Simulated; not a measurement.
Calculated with an electronic-structure code: BiPd, single run

input.yaml:

```yaml
crystal:
  lattice:
    - [4.512304, 0.0, 0.0]
    - [0.0, 4.512304, 0.0]
    - [0.0, 0.0, 3.915572]
  atoms:
    - { symbol: Bi, position: [0.0, 0.0, 0.0] }
    - { symbol: Pd, position: [0.0, 0.5, 0.5] }
    - { symbol: Pd, position: [0.5, 0.0, 0.5] }
    - { symbol: Bi, position: [0.5, 0.5, 0.0] }
  symmetry: { tolerance: 0.0003 }
kpoints:
  mp_grid: { grid: [4, 4, 5], shift: [0.5, 0.5, 0.5] }
magnetization:
  spin_polarized: false
scf:
  occupations: { method: tetrahedron_uncorrected }
hamiltonian:
  pseudopotentials: { kind: paw }
  xc: pbe
basis:
  ecutwfc: 420
output:
  forces: true
  stress: true
  eigenvalues: true
```

Run with:

```bash
dft run input.yaml --threads 1 --pin off --max-ram 2560MiB --backend cpu --events-out ev --progress --plain --runs-dir out
```

Origin of the cell: a known structure type with other elements, at an estimated volume, so it need not be a known compound.

Output (shortened):

```
band count auto-derived: 41 (N_el = 66.0; filled up to band 33; 40 by the electrons, moments and atoms)
Pseudopotentials: kind: paw
Pseudopotential: Bi, paw, valence charge 15, recommended cutoff 420 eV (normal), Bi.paw
Pseudopotential: Pd, paw, valence charge 18, recommended cutoff 420 eV (normal), Pd.paw
Functional definition: PBE
  exchange = pbe_x(kappa = kappa, mu = beta*pi^2/3)
  correlation = pbe_c(beta = beta)
Crystal: 4 atoms, lattice volume = 79.725 Å³
Basis set: ecut = 420 eV, 1541 PW (Γ), exchange–correlation on 64×64×54 points (8 copies of the dense FFT grid, shifted against one another)
Bands: 41, of which v1, the nominal top of the filled ones, is band 33 counted from 1 (32 counted from 0)
Symmetry: 32 space group operations
Space group: P4/mmm (ITA 123), of the structure as read, at distance tolerance 1.3e-3 Å
[… 5 lines left out …]
Initial density: superposition of atomic densities (neutral atoms: chi_scale 0, normalization atom), corrected by the library's trained network
Functional: x = pbe(κ = 0.804, μ = 0.219515), c = pbe(β = 0.066725)
SCF iter   1: F=—  HF=-38739.020284 eV  Δρ=3.02e-3  dr2=4.64e-3
SCF iter   2: F=—  HF=-38739.020974 eV  Δρ=1.47e-3  dr2=6.12e-4  defer=20
SCF iter   3: F=—  HF=-38739.021026 eV  Δρ=5.28e-4  dr2=1.81e-4  defer=20
SCF iter   4: F=—  HF=-38739.021035 eV  Δρ=1.19e-4  dr2=1.10e-5  defer=20
SCF iter   5: F=—  HF=-38739.020962 eV  Δρ=2.67e-5  dr2=8.06e-7  defer=20
SCF iter   6: F=-38739.020962 eV  HF=-38739.020962 eV  Δρ=7.72e-6  dr2=5.56e-8
SCF 1 converged in 6 iterations: F = -38739.020962 eV  dr2 = 5.56e-8
SCF converged after 6 iterations
Free energy (F): -38739.020962 eV
Harris-Foulkes:  -38739.020962 eV  (|F-HF|=1.45e-8)
Internal energy: -38739.013573 eV  (E = F + TS)
E sigma→0 (E₀):  -38739.020962 eV
Entropy (-TS):   -0.007389 eV (-1.847 meV/atom)
Fermi energy:    17.183663 eV
--- Per-component energies (eV) ---
  E_band       = -381.903832
  E_kinetic    = 1642.586228
  E_local      = -6525.510160  (includes V_loc(G=0)·N_el)
  E_nonlocal   = 1559.045311
  E_hartree    = 2447.267742
  E_xc         = -643.416550
  E_vxc        = -716.474399  (∫ρ·V_xc dr)
  E_paw        = -28830.331144  (= ΣΔE_a)
  E_vpaw       = -1236.089286  (= ΣTr[D̂ρ^β])
  E_aug_tail   = -0.000479  (compensation charges beyond the density's cutoff)
  E_ewald      = -8388.654521
  E_smearing   = -0.007389  (= −TS)
  Σ components = -38739.020962   (vs F -38739.020962, Δ=0.00e0)
--- Forces (eV/Å), atoms counted from 1 ---
  atom   1  Bi     0.000000    -0.000000    -0.000000
  atom   2  Pd     0.000000    -0.000000    -0.000000
  atom   3  Pd     0.000000    -0.000000    -0.000000
  atom   4  Bi     0.000000    -0.000000    -0.000000
  max |Σ_I F_I| component: 0.0 eV/Å
--- Stress (GPa, compression-positive) ---
       12.825428      -0.000000       0.000000
       -0.000000      12.825428       0.000000
        0.000000       0.000000       5.320479
  P = ⅓ Tr σ = 10.3238 GPa (103.238 kbar)
```

Caveats: no spin-orbit coupling, though heavy elements are present; the k mesh is coarse if the cell is a metal.

Time: 1.9 s on 1 thread of Intel(R) Xeon(R) Platinum 8259CL CPU @ 2.50GHz (Skylake/Cascade Lake), with other jobs on the host, peak memory 0.39 GiB, from the program's own first density.
